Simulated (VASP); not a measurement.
The system is NdN.

```xyz
2
Lattice="0.0000 2.5660 2.5660 2.5660 0.0000 2.5660 2.5660 2.5660 0.0000" Properties=species:S:1:pos:R:3 pbc="T T T"
Nd    2.5660    2.5660    2.5660
N     0.0000    0.0000    0.0000
```

The cell comes from a database or a generator and needn't be the stable form of this composition.

Base run:

```yaml
Program: VASP 6.6.1
Functional: PBEsol
Potentials_or_basis: VASP PAW PBE potentials, release 64 (Nd, N)
Cutoff: 520 eV
k_mesh: 6 × 6 × 6
Occupations: gaussian, width 0.05 eV
Spin: collinear spin, random start
Starting_moments: "[-3.53, 0.0] μB"
Hubbard_terms: Nd f U = 6 eV
```

Its results: band gap on the k mesh none (metal or under the smearing width); pressure -3.0 GPa.

The run is repeated on the same cell with these changes: spin from collinear spin, random start to no spin polarisation; hubbard terms from Nd f U = 6 eV to Nd f U = 7 eV. What comes out?

Band gap on the k mesh none (metal or under the smearing width); pressure -11.6 GPa.

Several settings changed at once, so the effect can't be laid on one alone.

Caveats: the PAW data sets were made with another functional, which shifts forces and pressure a little; the magnetic or orbital state may not be the lowest (some runs); spin-orbit coupling is left out, which moves the levels of the heavy elements (some runs); U without spin polarisation on a metal has little footing (some runs).

Cost: of two timed runs behind this (PBEsol+U single point; inputs of 2 atoms), the shorter needed 16 s of wall time and the longer 41 s, on one MPI rank of Intel Xeon Platinum 8488C (Sapphire Rapids). Launch command: `mpirun -np 1 vasp_std > vasp.out`. The hosts were shared with other jobs, which can slow a run.
